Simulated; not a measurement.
Method: DFT PBE, scalar-relativistic, plane waves, PAW. Settings: cutoff 420 eV, Γ-centred meshes spaced at most about 0.3 Å⁻¹, and about 0.25 Å⁻¹ or finer for metals (2π included), Gaussian smearing. No spin polarisation.

Each guess is relaxed in cell and atoms at zero pressure, on a coarse mesh first where it starts far from rest and then on a converged one. The steps can't lower the symmetry of the start, but it can rise. Energies are static (0 K, no zero-point motion).

Two unrelaxed guesses for Al₃B₂P:

Guess 1.

Space group C2/m (No. 12). a = 5.403 Å, b = 9.369 Å, c = 3.098 Å, α = 90.00°, β = 91.20°, γ = 90.00°
| atom | site | symmetry | x | y | z |
| --- | --- | --- | --- | --- | --- |
| Al | 4f | -1 | 0.2500 | 0.2500 | 0.5000 |
| Al | 2d | 2/m | 0.5000 | 0.0000 | 0.5000 |
| B | 4g | 2 | 0.0000 | 0.3330 | 0.0000 |
| P | 2a | 2/m | 0.0000 | 0.0000 | 0.0000 |

Guess 2.

Space group Cmmm (No. 65). a = 6.328 Å, b = 7.166 Å, c = 4.167 Å, α = 90.00°, β = 90.00°, γ = 90.00°
| atom | site | symmetry | x | y | z |
| --- | --- | --- | --- | --- | --- |
| Al | 4j | m2m | 0.5000 | 0.6538 | 0.5000 |
| Al | 2c | mmm | 0.5000 | 0.0000 | 0.5000 |
| B | 4f | ..2/m | 0.2500 | 0.2500 | 0.5000 |
| P | 2a | mmm | 0.0000 | 0.0000 | 0.0000 |

**Question.** Do they relax into the same structure? If not, which is lower?

**Answer.** No. Guess 1 ends lower, by 0.57 eV/atom. Guess 1: C2/m at 13.1 Å³/atom → P6/mmm at 14.0 Å³/atom; Guess 2: Cmmm at 15.7 Å³/atom → Cmmm at 20.4 Å³/atom. Counting B or P atoms around Al (for each partner element, those within 1.25 times its shortest distance or 1.15 times the sum of covalent radii, where it is the nearest in units of that sum or under 1.3; the shortest distance is added where it exceeds 1.18 times the sum of covalent radii; a slash parts the counts of unlike sites), the end of guess 1 has Al 4 and the end of guess 2 has Al 4/4 from 2.9 Å. End of guess 1. Conventional cell: a = 6.106 Å, c = 2.598 Å. Al is surrounded by 4 B at 2.19 Å; B has 6 Al at 2.19 Å and 2 B at 2.60 Å; P is surrounded by 2 P at 2.60 Å. End of guess 2. Conventional cell: a = 7.716 Å, b = 8.715 Å, c = 3.637 Å. Around Al on a site of symmetry m2m lie 2 B at 2.04 Å, 2 P at 2.36 Å and 2 Al at 2.85–3.01 Å; around B lie 2 Al at 2.04 Å and 2 Al at 2.91 Å; P is surrounded by 4 Al at 2.36 Å; 1 more site not described.

Ends held by symmetry can be saddle points. Neither end is the lowest form computed: that has space group P-3m1 (No. 164) and lies 188 meV/atom below the better end. Even the lowest of the cells shown lies +0.48 eV/atom against the elements. Some candidate types were left out of the draw beforehand, so a known form may be missing.
